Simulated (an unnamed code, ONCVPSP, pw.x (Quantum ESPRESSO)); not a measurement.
Equation-of-state test of one ONCV potential (Li (Z = 3))

ONCVPSP 4.0.1.1 (patched build) input, shortened (lines: element, Z, core and valence counts, functional; n l f; lmax; l rc ep ncon nbas qcut; lloc lpopt rc5 dvloc0; l nproj debl; icmod fcfact rcfact), LDA (Perdew-Wang 92), scalar-relativistic:

```
  Li 3.00    0    2  -001012      upf
    1    0    2.00
    2    0    1.00
    2
    0    1.30    0.00    4    7    9.90
    1    1.15    0.11    4    7    8.60
    2    1.35    0.30    3    7    8.10
    1    5    1.15    0.00
    0    2    2.10
    1    0    3.70
    2    3    3.90
    0    0.00    0.00
```

Crystal test: bcc Li in pw.x 7.5, no spin, 14³ k-points, Fermi–Dirac smearing 0.01 Ry, cutoffs 95/380 Ry. The reference is all-electron LAPW (unnamed code) with the same functional, mesh and smearing; V0 and B0 come from Birch–Murnaghan fits to the pressures at five volumes. Errors are pseudo minus all-electron; Δ is the rms difference of the E(V) curves that follow from these fits, minima aligned, over ±6 % about the mean V0. Mesh and smearing are coarse, so the numbers serve the comparison and aren't converged zero-temperature values; the lattice is a test structure that the element need not adopt.

| V (Å³/atom) | P all-electron (GPa) | P pseudo (GPa) |
| --- | --- | --- |
| 18.133 | 0.82 | 0.81 |
| 18.610 | 0.38 | 0.37 |
| 19.087 | -0.02 | -0.02 |
| 19.564 | -0.37 | -0.38 |
| 20.041 | -0.69 | -0.69 |

All-electron: a0 = 3.366 Å (V0 = 19.06 Å³/atom), B0 = 15.0 GPa.

Pseudopotential: mean pressure error (GPa): -0.01; a0 (Å): 3.365; a0 error (%): -0.01; B0 error (%): +0.3; Δ (meV/atom): 0.0.

**Question.** At the middle volume, how do free energy and pressure move when the wave cutoff is lowered (ecutrho kept at four times it)?

**Answer.**

```csv
cutoff (Ry),shift of F (meV/atom),shift of P (GPa)
43,+1619.0,-46.69
57,+255.6,-11.74
76,+10.4,-0.87
```

The run at the middle volume (104 k-points, 5 iterations) took about 31 s on one core of a shared host (Neoverse-N1, 64 threads, 124 GiB, load 56).
